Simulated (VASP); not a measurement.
Input of a VASP 6.6.1 run:

The input INCAR:

```
PREC = Accurate
ENCUT = 520
EDIFF = 1E-6
ISMEAR = 0
SIGMA = 0.05
LREAL = False
LASPH = True
NELM = 120
ALGO = Fast
ISIF = 2
LWAVE = False
LCHARG = False
LDIPOL = True
IDIPOL = 3
DIPOL = 0.5 0.5 0.500
GGA = PE
IVDW = 12
IBRION = 2
NSW = 90
EDIFFG = -0.02
KPAR = 4
```

Contents of KPOINTS:

```
regular mesh
0
Gamma
  8 6 1
```

Contents of POSCAR:

```
GaAs
1.0
    4.0165078900      0.0000000000      0.0000000000
    0.0000000000      5.6802000000      0.0000000000
    0.0000000000      0.0000000000     30.4849133200
Ga As
6 6
Direct
    0.0000000000      0.0000000000      0.3353081900
    0.5000000000      0.5000000000      0.4011836000
    0.0000000000      1.0000000000      0.4670623000
    0.5000000000      0.5000000000      0.5329377000
    0.0000000000      1.0000000000      0.5988164000
    0.5000000000      0.5000000000      0.6646918100
    0.5000000000      0.2500000000      0.3353081900
    0.0000000000      0.7500000000      0.4011836000
    0.5000000000      0.2500000000      0.4670623000
    0.0000000000      0.7500000000      0.5329377000
    0.5000000000      0.2500000000      0.5988164000
    0.0000000000      0.7500000000      0.6646918100
```

Potentials or basis: VASP PAW PBE potentials, release 64 (Ga_d, As).

Command:

```sh
$ cat potpaw_PBE.64/Ga_d/POTCAR potpaw_PBE.64/As/POTCAR > POTCAR
$ mpirun -np 4 vasp_std > vasp.out
```

Predict the dispersion energy per atom.

-0.256 eV.

Predict the band gap on the k mesh.

0.93 eV, indirect (least direct gap 0.97 eV).

Predict the energy gained by relaxing.

113.5 meV/atom.

Step by step:
```csv
step,energy change (eV),largest force (eV/Å),pressure (GPa)
1,0.0000,1.4792,-0.06
2,-0.3890,1.2239,-0.06
3,-0.7958,0.9906,-0.06
4,-1.1177,0.6647,-0.24
5,-1.2648,0.4827,-0.44
6,-1.3126,0.2958,-0.39
7,-1.3134,0.3388,-0.38
8,-1.3362,0.1801,-0.34
9,-1.3412,0.1372,-0.32
10,-1.3532,0.0958,-0.32
11,-1.3565,0.0854,-0.30
12,-1.3600,0.0732,-0.29
13,-1.3600,0.0701,-0.29
14,-1.3614,0.0369,-0.28
15,-1.3614,0.0373,-0.29
16,-1.3617,0.0246,-0.29
17,-1.3617,0.0187,-0.29
```

Time and hardware: the PBE+D3(BJ) relaxation behind this (12 atoms in its input) needed 81 min of wall time on 4 MPI ranks of Intel Xeon Platinum 8488C (Sapphire Rapids). The host was shared, so the time is rough.
